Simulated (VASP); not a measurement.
Write the native input for VASP 6.6.1 that does the following.

```
Task                   : work function
Functional             : LDA
Potentials or basis    : VASP PAW LDA potentials, release 64 (Ba_sv, S)
Cutoff                 : 520 eV
k mesh                 : 6 × 6 × 1
Occupations            : gaussian, width 0.03 eV
Spin                   : no spin polarisation
Dipole correction      : yes
Further INCAR settings : ALGO = Normal; EDIFF = 1e-07
```

The structure of BaS lies in POSCAR:

```
BaS                                     
1.0
    4.4571344600      0.0000000000      0.0000000000
    0.0000000000      4.4571344600      0.0000000000
    0.0000000000      0.0000000000     29.7583500000
  Ba              S             
     6     6
Direct
     0.0000000000000000    1.0000000000000000    0.2369328423710705
     0.5000000000000000    0.5000000000000000    0.3411116738083350
     0.0000000000000000    0.0000000000000000    0.4469388646673882
     0.5000000000000000    0.5000000000000000    0.5530611353326118
     0.0000000000000000    0.0000000000000000    0.6588883261916648
     0.5000000000000000    0.5000000000000000    0.7630671576289293
     0.5000000000000000    0.5000000000000000    0.2372474615103017
     0.0000000000000000    0.0000000000000000    0.3404467880998541
     0.5000000000000000    0.5000000000000000    0.4474366343431138
     0.0000000000000000    0.0000000000000000    0.5525633656568862
     0.5000000000000000    0.5000000000000000    0.6595532119001458
     0.0000000000000000    0.0000000000000000    0.7627525384896983
```

The cell was built by a generator and needn't be a form met in nature.

These files were run (other wordings do the same):

INCAR

```
PREC = Accurate
ENCUT = 520
EDIFF = 1E-7
ISMEAR = 0
SIGMA = 0.03
LREAL = F
LASPH = T
NELM = 80
ALGO = Normal
ISIF = 2
LWAVE = F
LCHARG = T
LDIPOL = T
IDIPOL = 3
DIPOL = 0.5 0.5 0.500
LVHAR = T
LVACPOTAV = T
KPAR = 4
```

KPOINTS

```
regular mesh
0
Gamma
  6 6 1
```

Potentials or basis: VASP PAW LDA potentials, release 64 (Ba_sv, S).

The run is started by

```sh
$ cat potpaw_LDA.64/Ba_sv/POTCAR potpaw_LDA.64/S/POTCAR > POTCAR
$ mpirun -np 4 vasp_std > vasp.out
```

Results of the run:

```
Largest force                          : 0.008 eV/Å
Band gap on the k mesh                 : 1.72 eV, direct
Ionisation potential of the upper face : 4.41 eV
```

Caveat: spin-orbit coupling is left out, which moves the levels of the heavy elements.

Wall time 4.5 min on 4 MPI ranks on Intel(R) Xeon(R) Platinum 8488C (Sapphire Rapids), on a shared host, peak memory 0.61 GiB a rank.
